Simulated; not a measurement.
Theory: DFT PBE, scalar-relativistic, plane waves, PAW. Several structures of Cd2SbO2 were relaxed, and the powder pattern of one of them was computed from 10° to 70° in 2θ (λ = 1.5406 Å; lines under 1 % are left out).

Cu Kα1 powder pattern (kinematic, no thermal factors).
```json
{"2θ (°)": "17.10", "relative intensity": "1"}
{"2θ (°)": "26.35", "relative intensity": "100"}
{"2θ (°)": "27.47", "relative intensity": "10"}
{"2θ (°)": "32.54", "relative intensity": "95"}
{"2θ (°)": "34.60", "relative intensity": "3"}
{"2θ (°)": "35.48", "relative intensity": "64"}
{"2θ (°)": "35.91", "relative intensity": "91"}
{"2θ (°)": "38.43", "relative intensity": "7"}
{"2θ (°)": "41.59", "relative intensity": "2"}
{"2θ (°)": "44.73", "relative intensity": "70"}
{"2θ (°)": "44.91", "relative intensity": "3"}
{"2θ (°)": "45.80", "relative intensity": "11"}
{"2θ (°)": "50.57", "relative intensity": "31"}
{"2θ (°)": "52.82", "relative intensity": "1"}
{"2θ (°)": "52.98", "relative intensity": "33"}
{"2θ (°)": "53.45", "relative intensity": "6"}
{"2θ (°)": "54.25", "relative intensity": "15"}
{"2θ (°)": "56.70", "relative intensity": "15"}
{"2θ (°)": "58.79", "relative intensity": "1"}
{"2θ (°)": "60.55", "relative intensity": "9"}
{"2θ (°)": "60.70", "relative intensity": "3"}
{"2θ (°)": "61.87", "relative intensity": "3"}
{"2θ (°)": "63.57", "relative intensity": "16"}
{"2θ (°)": "66.08", "relative intensity": "25"}
{"2θ (°)": "66.51", "relative intensity": "16"}
{"2θ (°)": "68.96", "relative intensity": "26"}
{"2θ (°)": "69.91", "relative intensity": "6"}
```

Problem. Which structure gives it?
A.

```
Cd Sb O
1.0
    -1.71124    2.57318    4.77499
     1.71124   -2.57318    4.77499
     1.71124    2.57318   -4.77499
Cd Sb O
2 1 2
Cartesian
  1.7112 0.0000 1.4132
  0.0000 2.5732 3.3618
  0.0000 2.5732 0.0000
  0.0000 0.0000 6.4762
  0.0000 0.0000 3.0737
```

B.

```
Cd Sb O
1.0
     1.53692   -8.92374    0.00000
     1.53692    8.92374    0.00000
     0.00000    0.00000    3.15085
Cd Sb O
2 1 2
Direct
  0.32390 0.67610 0.50000
  0.67610 0.32390 0.50000
  0.00000 0.00000 0.00000
  0.12408 0.87592 0.00000
  0.87592 0.12408 0.00000
```

C.

```
Cd Sb O
1.0
     3.24439    0.00000    0.00000
     0.00000    4.03368    3.37904
     0.00000   -4.03368    3.37904
Cd Sb O
2 1 2
Direct
  0.50000 0.15314 0.78828
  0.50000 0.78828 0.15314
  0.00000 0.45676 0.45676
  0.00000 0.11840 0.11840
  0.50000 0.71813 0.71813
```

D.

```
Cd Sb O
1.0
     4.56025    0.00000    0.00000
     0.00000    4.44242    0.00000
    -0.67788    0.00000    9.08083
Cd Sb O
4 2 4
Direct
  0.49459 0.50000 0.33042
  0.99313 0.00000 0.33193
  0.04585 0.50000 0.66299
  0.54346 0.00000 0.63023
  0.98521 0.50000 0.97812
  0.40695 0.00000 0.00553
  0.47733 0.00000 0.23431
  0.99024 0.50000 0.30285
  0.52844 0.50000 0.58080
  0.03480 0.00000 0.58282
```

Solution. C. Its strongest line, at 2θ = 26.35°, has d = λ/(2 sin θ) = 3.379 Å and is the (0 0 2) reflection of the conventional Amm2 cell with a = 3.244 Å, b = 8.067 Å, c = 6.758 Å. The others have their strongest lines at 31.4° (A); 32.8° (B); 30.3° (D).

The cells needn't be stable.
